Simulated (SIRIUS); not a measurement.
## TaS2: equation of state with PBE

Crystal: TaS2.

```xyz
3
Lattice="3.0482 0.0000 0.0000 0.0000 3.0482 0.0000 0.0000 0.0000 7.3359" Properties=species:S:1:pos:R:3 pbc="T T T"
Ta    0.0000    0.0000    0.0000
S     1.5241    1.5241    1.4847
S     1.5241    1.5241    5.8512
```

The cell was built by a generator and needn't be a form met in nature.

| Item | Value |
| --- | --- |
| Program | SIRIUS 7.10.0 |
| Task | equation of state |
| Functional | PBE |
| Potentials or basis | PseudoDojo 0.4.1 PBE standard (scalar relativistic) |
| Cutoff | 807 eV |
| Density cutoff | 3227 eV |
| k mesh | 9 × 9 × 4 |
| Occupations | fermi-dirac, width 0.05 eV |
| Spin | no spin polarisation |

| Item | Value |
| --- | --- |
| Equilibrium volume | 22.72 Å³/atom |
| Bulk modulus at fixed shape and positions | 108 GPa |
| Pressure derivative of the bulk modulus | 4.3 |

Energy against volume, from the lowest point:
| volume (Å³/atom) | energy (meV/atom) |
| --- | --- |
| 21.357 | 30.61 |
| 21.812 | 13.09 |
| 22.266 | 3.14 |
| 22.720 | 0.00 |
| 23.175 | 2.98 |
| 23.629 | 11.46 |
| 24.084 | 24.87 |

All runs of the series together: 9.6 min on 1 thread of Arm Neoverse V1, on a shared host.

Caveat: the cell was scaled at fixed shape and fractional positions, which overstates the stiffness of a crystal with free parameters, most of all of layers and chains; this functional lacks dispersion, which binds the layers, so the pressure and a relaxed spacing across them are unreliable. Spin-orbit coupling is left out, which matters for the levels of Ta.
